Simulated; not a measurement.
A series in volume ratio on LaSb

Plane-wave density functional theory, PAW datasets, Gaussian smearing 0.05 eV: equation of state, the given zero-pressure cell scaled in volume with shape and atoms relaxed. The results are calculated, by an electronic-structure code.

The cell before it is scaled or strained (space group Fm-3m, No. 225):
```
CELL_PARAMETERS angstrom
0.00000 3.22880 3.22880
3.22880 0.00000 3.22880
3.22880 3.22880 0.00000
ATOMIC_POSITIONS crystal
La 0.50000 0.50000 0.50000
Sb 0.00000 0.00000 0.00000
```

Settings of every row: functional PBEsol; exact exchange fraction 0; fraction rule fixed; exchange screening 0 Å⁻¹; dispersion none; spin treatment none; moment partition spheres; spin axis none; wave cutoff 420 eV; k mesh 6x6x6.

Atom hubbard u: 0 on all atoms.

Limits: no spin-orbit coupling, which matters for these elements.

| row | volume ratio | V (Å³/atom) | pressure (GPa) | energy above given cell (meV per atom) |
| --- | --- | --- | --- | --- |
| 1 | 0.96 | 32.313 | 2.51 | 10.54 |
| 2 | 0.98 | 32.987 | ? | ? |
| 3 | 1 | 33.66 | 0 | 0 |
| 4 | 1.02 | 34.333 | -1.1 | 2.3 |
| 5 | 1.04 | 35.006 | -2.09 | 9.02 |

Question: what pressure and energy above given cell should row 2 give?

Worked fit of pressure. Take u = (V_r/V)^(2/3) − 1 with V_r = 33.996 Å³ an atom, which is twice the finite (Eulerian) strain; such expansions in the strain, on which the Birch-Murnaghan equation of state is built, carry the rest volume and the bulk modulus. The shown rows have u = 0.03443, 0.00664, -0.00655, -0.01933. Least squares give pressure = −0.561 + 82.79 × u + 186.7 × u² GPa; a straight line predicts inner rows, each left out in turn, worse (root mean square 0.082 against 0.0092 GPa). All shown rows lie on it to the printed digit. The pressure vanishes at u = 0.0067, or V = 33.66 Å³ an atom, and there the bulk modulus with shape and atoms relaxed is B = −V dP/dV = (2/3)(1 + u) dP/du = 57.2 GPa. The withheld row has u = 0.02029, so the fit gives −0.561 + 82.79 × (0.02029) + 186.7 × (0.02029)² = 1.20 GPa.

The calculation gave 1.2 GPa. The fit meets it to the printed digit.

Worked fit of energy above given cell. Take u = (V_r/V)^(2/3) − 1 with V_r = 33.996 Å³ an atom, which is twice the finite (Eulerian) strain; such expansions in the strain, on which the Birch-Murnaghan equation of state is built, carry the rest volume and the bulk modulus. The shown rows have u = 0.03443, 0.00664, -0.00655, -0.01933. Least squares give energy above given cell = 0.57 − 175.82 × u + 13517 × u² meV per atom; a straight line predicts inner rows, each left out in turn, worse (root mean square 6 against 0.0035 meV per atom). All shown rows lie on it to the printed digit. Its lowest point lies at u = 0.0065, or V = 33.67 Å³ an atom, and the curvature there gives the bulk modulus with shape and atoms relaxed, B = (4/9)(1 + u)² E″(u)/V = 57.9 GPa. The withheld row has u = 0.02029, so the fit gives 0.57 − 175.82 × (0.02029) + 13517 × (0.02029)² = 2.57 meV per atom.

The calculation gave 2.6 meV per atom. The fit lies 0.03 meV per atom (1.2 % of the value, 0.28 % of the column's range) below it; its largest miss of a shown row is 0.00 meV per atom.

Timing: 5 of the runs behind this (PBEsol single point; inputs of 2 atoms) took 0.54 to 0.62 s of wall time each (median 0.57 s), on 4 threads of Intel Xeon Platinum 8488C (Sapphire Rapids). Launch command: `dft run input.yaml --threads 4 --pin off --max-ram 6144MiB --backend cpu --events-out ev --progress --plain --runs-dir out`. The hosts were shared, and the program was a development build.
